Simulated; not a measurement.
Method: DFT PBE, scalar-relativistic, plane waves, PAW. All cells share a 420 eV cutoff and Γ-centred k meshes spaced at most about 0.3 Å⁻¹ (about 0.25 or finer for metals, 2π included). Spin is collinear in cells that carry moments; the others ran without spin or lost their moments.

Each guess is relaxed in cell and atoms at zero pressure, on a coarse mesh first where it starts far from rest and then on a converged one. The steps can't lower the symmetry of the start, but it can rise. Energies are static (0 K, no zero-point motion).

Two unrelaxed guesses for VMoSe4:

A. (collinear spin from parallel moments)

Space group P-6m2 (No. 187). a = 2.509 Å, b = 2.509 Å, c = 26.582 Å, α = 90.00°, β = 90.00°, γ = 120.00°
```json
{"atom": "V", "site": "1b", "symmetry": "-6m2", "x": "0.0000", "y": "0.0000", "z": "0.5000"}
{"atom": "Mo", "site": "1a", "symmetry": "-6m2", "x": "0.0000", "y": "0.0000", "z": "0.0000"}
{"atom": "Se", "site": "2h", "symmetry": "3m.", "x": "0.3333", "y": "0.6667", "z": "0.0470"}
{"atom": "Se", "site": "2h", "symmetry": "3m.", "x": "0.3333", "y": "0.6667", "z": "0.5470"}
```

B. (collinear spin from parallel moments)

Space group P-3m1 (No. 164). a = 3.577 Å, b = 3.577 Å, c = 13.078 Å, α = 90.00°, β = 90.00°, γ = 120.00°
```
atom  site  symmetry       x       y       z
   V    1b      -3m. 0.0000  0.0000  0.5000
  Mo    1a      -3m. 0.0000  0.0000  0.0000
  Se    2d       3m. 0.3333  0.6667  0.1250
  Se    2d       3m. 0.3333  0.6667  0.6250
```

Problem. Which guess leads to the lower structure, and by how much?

Solution. A ends lower, by 127 meV/atom. A: P-6m2 at 24.1 Å³/atom → P-6m2 at 25.4 Å³/atom; B: P-3m1 at 24.1 Å³/atom → P-3m1 at 22.5 Å³/atom. Counting Se atoms around Mo and V (those within 1.25 times the shortest such distance or 1.15 times the sum of covalent radii, 1.27 where that leaves under three), the end of A and the end of B both have V 6, Mo 6. End of A. Conventional cell: a = 3.329 Å, c = 15.908 Å. V has 6 Se at 2.50 Å; Mo is surrounded by 6 Se at 2.54 Å; around Se on its first site lie 3 Mo at 2.54 Å; 1 more site not described. End of B. Conventional cell: a = 3.314 Å, c = 14.223 Å. V is surrounded by 6 Se at 2.48 Å; around Mo lie 6 Se at 2.56 Å; Se on its first site has 3 Mo at 2.56 Å; 1 more site not described.

Ends held by symmetry can be saddle points. Neither end is the lowest form computed: that has V and Mo ordered on 2H molybdenite sites, space group P-6m2 (No. 187) and lies 1 meV/atom below the better end. Weakly bound directions are ill-defined at this level, which has no dispersion term (P-6m2, P-3m1), and this can change margins and order among such cells. In P-3m1 an odd number of electrons in the primitive cell allows no gap without spin; a larger cell or a magnetic state could open one. No Hubbard U is applied to the 3d shell of V. Another magnetic order may lie lower. Some candidate types were left out of the draw beforehand, so a known form may be missing.
